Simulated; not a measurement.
All numbers below come from DFT PBE, scalar-relativistic, plane waves, PAW. Settings: cutoff 420 eV, Γ-centred meshes spaced at most about 0.3 Å⁻¹, and about 0.25 Å⁻¹ or finer for metals (2π included), Gaussian smearing. No spin polarisation.

These are static total energies at zero pressure.

Compare these two cells of GaSb3, each relaxed at this level.

A.

```
CELL_PARAMETERS angstrom
3.14192 0.00000 0.00000
0.00000 4.28168 0.00000
0.00000 0.00000 8.12472
ATOMIC_POSITIONS crystal
Ga 0.00000 0.50000 0.00000
Sb 0.50000 0.50000 0.50000
Sb 0.50000 0.00000 0.22301
Sb 0.50000 0.00000 0.77699
```

B.

```
CELL_PARAMETERS angstrom
-3.02010 3.02010 3.02010
3.02010 -3.02010 3.02010
3.02010 3.02010 -3.02010
ATOMIC_POSITIONS crystal
Ga 0.00000 0.00000 0.00000
Sb 0.50000 0.00000 0.50000
Sb 0.00000 0.50000 0.50000
Sb 0.50000 0.50000 0.00000
```

Task: Which would you expect to be lower, and how large is the difference?

Result: B is lower, by 21 meV/atom. A has space group Pmmm (No. 47), 27.3 Å³/atom and no gap on its mesh; B has space group Im-3m (No. 229), 27.5 Å³/atom and no gap. Counting Sb atoms around Ga (those within 1.25 times the shortest such distance or 1.15 times the sum of covalent radii, 1.27 where that leaves under three; the shortest distance is added where it exceeds 1.18 times the sum of covalent radii), A has Ga 8 from 3.2 Å and B has Ga 6. B holds Sb–Sb bonds in all directions (shortest 3.02 Å); in A the shortest Sb–Sb distance is 3.11 Å, near bonding range too. Even the lower one lies +0.07 eV/atom against the reference forms of the elements (uncorrected), so neither is stable at this level. Origin: A, invented; B, invented, then shaken at random and relaxed again. The lowest form computed isn't among them: it has space group P3m1 (No. 156), 31.0 Å³/atom and lies 89 meV/atom below the best shown.

The k mesh leaves some 4 meV/atom of noise in the energy of each metallic cell. Spin–orbit coupling, which can matter for Sb, is left out. Cells relaxed within their symmetry can be saddle points. Some structure types and database cells were kept out of the candidates from the start, so a known form may be missing.
